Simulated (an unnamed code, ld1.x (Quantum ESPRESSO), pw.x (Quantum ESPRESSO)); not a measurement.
## Hf: does the TM potential hold in the solid?

ld1.x (Quantum ESPRESSO) 7.5 input, shortened:

```
&input
   title='Hf', zed=72., rel=1, dft='PBESOL', iswitch=3,
   config='[Xe] 4f14 5d2 6s1.75 6p0'
 /
 &inputp
   pseudotype=2, tm=.true., lloc=0,
   nlcc=.true., new_core_ps=.true.
 /
3
6P  2  1   0.00   0.00  2.80  2.80  0.0
5D  3  2   2.00   0.00  2.35  2.35  0.0
6S  1  0   1.75   0.00  2.30  2.30  0.0
 &test
   configts(1)='5d2 6s1.75 6p0'
 /
```

Atomic tests: cutoffs needed: 25 Ry and 30 Ry (the cutoffs (Ry, on a coarse ladder) from which the occupation-weighted sum of valence levels, in a spherical-Bessel basis at the reference potential, stays within 10 and 1 mRy of its value at 400 Ry); ghost test: no extra level below or beside the all-electron valence levels (p, d, s, f tested) (spherical-Bessel basis up to 400 Ry, 20 bohr box); largest excitation error: -322 meV (all-electron minus pseudo) for 5d1 6s0 6p0, out of 7 test configurations.

Crystal test: sc Hf in pw.x 7.5, no spin, 11³ k-points, Fermi–Dirac smearing 0.01 Ry, cutoffs 50/200 Ry. The lattice is a test structure that the element need not adopt, and mesh and smearing are coarse.

pw.x input:

```
&control
  calculation='scf', prefix='x', pseudo_dir='./', outdir='./tmp', tstress=.true., disk_io='none'
/
&system
  ibrav=0, nat=1, ntyp=1, ecutwfc=50, ecutrho=200, nbnd=9,
  occupations='smearing', smearing='fd', degauss=0.01
/
&electrons
  conv_thr=1e-09, mixing_beta=0.4, electron_maxstep=70
/
ATOMIC_SPECIES
Hf 1.0 Hf.UPF
CELL_PARAMETERS angstrom
  2.87493258 0.00000000 0.00000000
  0.00000000 2.87493258 0.00000000
  0.00000000 0.00000000 2.87493258
ATOMIC_POSITIONS crystal
Hf 0.0000 0.0000 0.0000
K_POINTS automatic
11 11 11 0 0 0
```

```bash
pw.x < Hf.scf.in > Hf.scf.out
```

Problem. How does the run end?

Solution. It converges; the pressure is 0.67 GPa against -0.53 GPa from all-electron LAPW. This is a poor potential for the solid. The log shows:

```
     number of electrons       =         4.00
     number of Kohn-Sham states=            9
     kinetic-energy cutoff     =      50.0000  Ry
     charge density cutoff     =     200.0000  Ry
     scf convergence threshold =      1.0E-09
     Exchange-correlation= PBESOL
     number of k points=    56  Fermi-Dirac smearing, width (Ry)=  0.0100
     iteration #  1     ecut=    50.00 Ry     beta= 0.40
     total energy              =     -22.17817393 Ry
     estimated scf accuracy    <       0.01583343 Ry
     iteration #  2     ecut=    50.00 Ry     beta= 0.40
     total energy              =     -22.17760554 Ry
     estimated scf accuracy    <       0.00309979 Ry
     iteration #  3     ecut=    50.00 Ry     beta= 0.40
     total energy              =     -22.17803294 Ry
     estimated scf accuracy    <       0.00013649 Ry
     iteration #  4     ecut=    50.00 Ry     beta= 0.40
     total energy              =     -22.17804212 Ry
     estimated scf accuracy    <       0.00000397 Ry
     iteration #  5     ecut=    50.00 Ry     beta= 0.40
     total energy              =     -22.17804340 Ry
     estimated scf accuracy    <       0.00000047 Ry
     iteration #  6     ecut=    50.00 Ry     beta= 0.40
     total energy              =     -22.17804349 Ry
     estimated scf accuracy    <          3.3E-09 Ry
     iteration #  7     ecut=    50.00 Ry     beta= 0.40
     the Fermi energy is     7.7256 ev
!    total energy              =     -22.17804349 Ry
     estimated scf accuracy    <          6.5E-10 Ry
     smearing contrib. (-TS)   =      -0.00748647 Ry
     The total energy is F=E-TS. E is the sum of the following terms:
     one-electron contribution =       5.23200007 Ry
     hartree contribution      =       0.05400938 Ry
     xc contribution           =     -19.10056848 Ry
     ewald contribution        =      -8.35599799 Ry
     convergence has been achieved in   7 iterations
          total   stress  (Ry/bohr**3)                   (kbar)     P=        6.70
     Message from routine punch:
     Nothing written, as per user request (disk_io='none')
```

One of the runs behind this took 1.9 s on one thread of Arm Neoverse V1. The machine was shared with other jobs.
